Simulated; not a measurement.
**Equation of state of calcium, omega (AlB2-type)**

The calculation used DFT, PBE, plane waves (420 eV) with PAW, scalar-relativistic.

The cell is scaled uniformly from the relaxed one, with fractional coordinates and shape fixed. Energies are extrapolated to zero smearing, pressures are those at the given smearing. Magnetic state: spin not included.

```json
{"V (Å³/atom)": "37.582", "E − E₀ (meV/atom)": "39.6", "P (GPa)": "2.63"}
{"V (Å³/atom)": "39.290", "E − E₀ (meV/atom)": "16.9", "P (GPa)": "1.61"}
{"V (Å³/atom)": "40.999", "E − E₀ (meV/atom)": "4.2", "P (GPa)": "0.74"}
{"V (Å³/atom)": "42.707", "E − E₀ (meV/atom)": "0.0", "P (GPa)": "0.00"}
{"V (Å³/atom)": "44.415", "E − E₀ (meV/atom)": "3.0", "P (GPa)": "-0.62"}
{"V (Å³/atom)": "46.123", "E − E₀ (meV/atom)": "12.2", "P (GPa)": "-1.14"}
{"V (Å³/atom)": "47.832", "E − E₀ (meV/atom)": "26.5", "P (GPa)": "-1.58"}
```

Fit a third-order Birch-Murnaghan equation.

V₀ = 42.81 Å³/atom, B₀ = 16.8 GPa, B₀′ = 3.0.

Run times: 7 timed runs behind this (PBE equation of state; inputs of 3 atoms) took 6.9 to 17 s of wall time each (median 10 s), on one thread of Intel Xeon Platinum 8259CL (Skylake/Cascade Lake). The hosts were shared, and the program was a development build.
